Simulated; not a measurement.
An ordered 4-atom cell of InGaP₂ on the zincblende lattice (R3m), relaxed with r2SCAN, was run under altered settings. All numbers are computed, without spin polarisation but where a row says otherwise.

```
CELL_PARAMETERS angstrom
2.00741 1.15898 6.58493
-2.00741 1.15898 6.58493
0.00000 -2.31796 6.58493
ATOMIC_POSITIONS crystal
Ga 0.99978 0.99978 0.99978
In 0.49942 0.49942 0.49942
P 0.37012 0.37012 0.37012
P 0.88068 0.88068 0.88068
```

The base run's other keys:
```yaml
kpoints:
  mp_grid: { grid: [4, 4, 4] }
hamiltonian:
  xc: hse06
scf:
  occupations: { method: fixed }
  n_extra_bands: 5
```

It takes 17 iterations with 1781 plane waves at 420 eV and 13 k points, and leaves a mean stress of +0.23 GPa. The gap over this mesh is 1.519 eV.

Outcomes, with energy and stress as changes against the base:
```
                                  setting            outcome  ΔF (meV/atom)  Δ mean stress (GPa)  gap on the mesh (eV)  iterations
PBE hybrid, exx coeff 0.05, omega 0.1 1/Å          converged              –                 +1.4                 0.890          13
PBE hybrid, exx coeff 0.15, omega 0.1 1/Å          converged              –                 +0.6                 1.337          16
                     scf.mixing.beta: 5.0            refused              –                    –                     –           –
                       basis.ecutwfc: 350  converged, warned           +5.4                  0.0                 1.520          17
```
A dash marks a value that wasn't obtained or can't be compared. Stress is positive in compression.

- PBE hybrid, exx coeff 0.05, omega 0.1 1/Å. That is 5 % exact exchange, screened with ω = 0.1 1/Å, against HSE06's 25 % screened at 0.208 1/Å. The mean stress moves by +1.4 GPa and the gap on the mesh by -0.629 eV (to 0.890). Totals of different functionals aren't comparable. The program warns that on this mesh the truncation of the exchange isn't bounded, so part of the change can be an error of the mesh.
- PBE hybrid, exx coeff 0.15, omega 0.1 1/Å. That is 15 % exact exchange, screened with ω = 0.1 1/Å, against HSE06's 25 % screened at 0.208 1/Å. The mean stress moves by +0.6 GPa and the gap on the mesh by -0.181 eV (to 1.337). Totals of different functionals aren't comparable. The program warns that on this mesh the truncation of the exchange isn't bounded, so part of the change can be an error of the mesh.
- scf.mixing.beta: 5.0. The program doesn't start. Error: invalid value for `scf.mixing.beta`: must be finite and in (0, 1]; got 5
- basis.ecutwfc: 350. 1401 plane waves in place of 1781. The free energy moves by +5.4 meV an atom, the mean stress by 0.0 GPa and the gap on the mesh by +0.001 eV (to 1.520). The basis is too small: these are errors of the cutoff. Warned: cutoff below recommended.

Spin-orbit coupling is left out, which matters wherever the heavy atoms make up the band edges.

The stress of a hybrid is loosely converged in these runs.

Timing: 4 of the runs behind this (inputs of 4 atoms) took 14 to 20 s of wall time each, on 4 threads (processor not recorded). For example: HSE06 single point, 20 s. Launch command: `dft run input.yaml --threads 4 --pin off --max-ram 3686MiB --backend cpu --events-out ev --progress --plain --runs-dir out`. The program was a development build.
